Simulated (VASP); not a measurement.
Write the native input for VASP 6.6.1 that does the following.

* Task: relaxation of cell and atoms
* Functional: r2SCAN
* Potentials or basis: VASP PAW PBE potentials, release 64 (Fe)
* Cutoff: 600 eV
* k mesh: 9 × 9 × 9
* Occupations: gaussian, width 0.1 eV
* Spin: collinear spin, typed start
* Starting moments: [2.98] μB
* Dipole correction: no
* Further INCAR settings: ALGO = Normal; EDIFF = 1e-07; IBRION = 2; EDIFFG = -0.04; NSW = 90; ISIF = 3

The system is Fe.

```
CELL_PARAMETERS angstrom
1.36150 0.78606 1.75815
-1.36150 0.78606 1.75815
0.00000 -1.57213 1.75815
ATOMIC_POSITIONS crystal
Fe 0.00000 0.00000 0.00000
```

The cell was built by a generator and needn't be a form met in nature.

These files were run (other wordings do the same):

POSCAR

```
Fe
1.0
    1.3615014672      0.7860632386      1.7581465187
   -1.3615014672      0.7860632386      1.7581465187
    0.0000000000     -1.5721264772      1.7581465187
Fe
1
Direct
    0.0000000000      0.0000000000      0.0000000000
```

INCAR.step1

```
SYSTEM = Fe
PREC     = Accurate       ! precision mode
ENCUT    = 600            ! plane-wave cutoff, eV
ISMEAR   = 0              ! smearing method
SIGMA    = 0.1            ! smearing width, eV
LREAL    = .False.        ! projectors in reciprocal space
LASPH    = .True.         ! aspherical terms in the spheres
NELM     = 150            ! most SCF steps
ISPIN    = 2              ! spin polarisation
MAGMOM   = 2.98           ! initial moments
LMAXMIX  = 4              ! l up to which the mixer works
GGA      = PE             ! functional
ALGO     = Normal         ! electronic algorithm
EDIFF    = 1E-4           ! SCF threshold, eV
LWAVE    = .True.         ! write WAVECAR
LCHARG   = .False.        ! write CHGCAR
```

INCAR.step2

```
SYSTEM = Fe
PREC     = Accurate       ! precision mode
ENCUT    = 600            ! plane-wave cutoff, eV
EDIFF    = 1E-7           ! SCF threshold, eV
ISMEAR   = 0              ! smearing method
SIGMA    = 0.1            ! smearing width, eV
LREAL    = .False.        ! projectors in reciprocal space
LASPH    = .True.         ! aspherical terms in the spheres
NELM     = 150            ! most SCF steps
ALGO     = Normal         ! electronic algorithm
ISIF     = 3              ! what is computed and relaxed
LWAVE    = .False.        ! write WAVECAR
LCHARG   = .False.        ! write CHGCAR
ISPIN    = 2              ! spin polarisation
MAGMOM   = 2.98           ! initial moments
LORBIT   = 11             ! projections on sites
LMAXMIX  = 4              ! l up to which the mixer works
METAGGA  = R2SCAN         ! meta-GGA
LMIXTAU  = .True.       
IBRION   = 2              ! ionic algorithm
NSW      = 90             ! ionic steps
EDIFFG   = -0.04          ! ionic threshold
ISTART   = 1
```

KPOINTS

```
Automatic mesh
0
Gamma
  9 9 9
  0 0 0
```

Potentials or basis: VASP PAW PBE potentials, release 64 (Fe).

Run with:

```bash
$ cat potpaw_PBE.64/Fe/POTCAR > POTCAR
$ cp INCAR.step1 INCAR
$ mpirun -np 1 vasp_std > vasp.out
$ cp INCAR.step2 INCAR
$ mpirun -np 1 vasp_std > vasp.out
```

Results of the run:

```json
{
 "Relaxed volume": "12.20 Å³/atom",
 "Relaxed cell": "a = 2.584 Å, b = 2.584 Å, c = 2.584 Å, α = 60.03°, β = 60.03°, γ = 60.03°",
 "Space group after relaxing (to 0.05 Å)": "Fm-3m (No. 225)",
 "Energy gained by relaxing": "189.1 meV/atom",
 "Ionic steps": "12",
 "Pressure after relaxing": "0.0 GPa",
 "Band gap on the k mesh": "none (metal or under the smearing width)",
 "Net moment": "2.86 μB per cell",
 "Site moments": "Fe +2.91 μB",
 "Valence electrons inside the program's atomic spheres": "Fe 7.13"
}
```

Caveat: the PAW data sets were made with another functional, which shifts forces and pressure a little.

Wall time 5.6 min on 1 thread of Intel(R) Xeon(R) 6975P-C (Granite Rapids) (shared host), peak memory 0.15 GiB.
